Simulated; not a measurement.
Level of theory: DFT PBE, scalar-relativistic, plane waves, PAW. Cutoff 420 eV, Γ-centred meshes of about 0.25 Å⁻¹ or finer for metals and 0.3 Å⁻¹ for insulators (2π included), Gaussian smearing. No spin polarisation.

These are static total energies at zero pressure.

Two forms of Si₅C₃ were relaxed alike.

1.

Space group R3m:H (No. 160). a = 3.178 Å, b = 3.178 Å, c = 33.546 Å, α = 90.00°, β = 90.00°, γ = 120.00°
```tsv
atom	site	symmetry	x	y	z
Si	3a	3m	0.6667	0.3333	0.3240
Si	3a	3m	0.3333	0.6667	0.1749
Si	3a	3m	0.0000	0.0000	0.2496
Si	3a	3m	0.6667	0.3333	0.1002
Si	3a	3m	0.6667	0.3333	0.0296
C	3a	3m	0.6667	0.3333	0.2676
C	3a	3m	0.3333	0.6667	0.1178
C	3a	3m	0.0000	0.0000	0.1930
```

2.

Space group P-43m (No. 215). a = 4.666 Å, b = 4.666 Å, c = 4.666 Å, α = 90.00°, β = 90.00°, γ = 90.00°
| atom | site | symmetry | x | y | z |
| --- | --- | --- | --- | --- | --- |
| Si | 1a | -43m | 0.0000 | 0.0000 | 0.0000 |
| Si | 4e | .3m | 0.7291 | 0.2709 | 0.7291 |
| C | 3c | -42.m | 0.5000 | 0.5000 | 0.0000 |

Question: Which form is favoured at zero pressure, and by what margin per atom?

Answer: Cell 1 is lower, by 112 meV/atom. Cell 1 has Si and C ordered on diamond sites, space group R3m (No. 160), 12.2 Å³/atom and no gap on its mesh; cell 2 has Si and C ordered on diamond sites, space group P-43m (No. 215), 12.7 Å³/atom and no gap. Counting C atoms around Si (those within 1.25 times the shortest such distance or 1.15 times the sum of covalent radii; the shortest distance is added where it is long for a bond; a slash parts the counts of unlike sites), cell 1 has Si 1/3/4/6 from 3.5 Å and cell 2 has Si 3/12 from 3.3 Å. Cell 1 holds Si–Si nets (shortest 2.25 Å); cell 2 holds Si–Si units of three or more atoms (shortest 2.19 Å). The denser one is the lower, and pressure would at first widen the difference. Even the lower one lies +0.10 eV/atom against the reference forms of the elements (uncorrected), so neither is stable at this level. Both come from trial cells of a structure search.

The zero gap of P-43m may come from the functional, which often closes small gaps. Trial moments fell under 0.15 μB along the way in R3m and P-43m; another start might hold them. Cells relaxed within their symmetry can be saddle points.

Wall time of the runs with 8 atoms in the input, where recorded: PBE single point (4 runs), 8.5 to 44 s each; PBE cell relaxation (2 runs), 39 s to 11 min each. They ran on one thread of Arm Neoverse V1. Launch command: `dft run input.yaml --threads 1 --pin off --max-ram 2560MiB --backend cpu --events-out ev --progress --plain --runs-dir out`. Each time covers all that its run computed. The hosts were shared with other jobs. The program was a development build.
